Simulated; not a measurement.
Computed with DFT PBE, scalar-relativistic, plane waves, PAW. All cells share a 420 eV cutoff and Γ-centred k meshes spaced at most about 0.3 Å⁻¹ (about 0.25 or finer for metals, 2π included). No spin polarisation.

Temperature and zero-point effects are left out.

Problem. Order these relaxed structures of CsSe2 by energy, lowest first, with the energy over the lowest of them.
A.

```xyz
6
Lattice="4.0266 0.0000 0.0000 0.0000 4.0266 0.0000 0.0000 0.0000 12.3392" Properties=species:S:1:pos:R:3 pbc="T T T"
Cs    2.0133    0.0000    3.0033
Cs    0.0000    2.0133    9.3359
Se    0.0000    0.0000    0.0000
Se    2.0133    2.0133    0.0000
Se    2.0133    0.0000    6.3874
Se    0.0000    2.0133    5.9518
```

B.

```xyz
3
Lattice="0.0000 3.9945 3.9945 3.9945 0.0000 3.9945 3.9945 3.9945 0.0000" Properties=species:S:1:pos:R:3 pbc="T T T"
Cs    0.0000    0.0000    0.0000
Se    1.9973    1.9973    1.9973
Se    5.9918    5.9918    5.9918
```

C.

```xyz
6
Lattice="0.0000 4.4437 4.4437 4.4437 0.0000 4.4437 4.4437 4.4437 0.0000" Properties=species:S:1:pos:R:3 pbc="T T T"
Cs    4.4437    4.4437    4.4437
Cs    6.6655    6.6655    6.6655
Se    1.1109    1.1109    1.1109
Se    1.1109    3.3327    3.3327
Se    3.3327    3.3327    1.1109
Se    3.3327    1.1109    3.3327
```

Solution. A (0 meV/atom), C (136 meV/atom), B (887 meV/atom). Forms: A P4/nmm; C Fd-3m; B fluorite type, Fm-3m. Counting Se atoms around Cs (those within 1.25 times the shortest such distance or 1.15 times the sum of covalent radii; a plus sign parts nearer from farther groups): A has Cs 5+4; C has Cs 12; B has Cs 8. All come from invented guesses.

In Fm-3m an odd number of electrons in the primitive cell allows no gap without spin; a larger cell or a magnetic state could open one. A magnetic state wasn't ruled out in cells without spin, among them P4/nmm, Fd-3m, Fm-3m. Cells relaxed within their symmetry can be saddle points. Some candidate types were left out of the draw beforehand, so a known form may be missing.
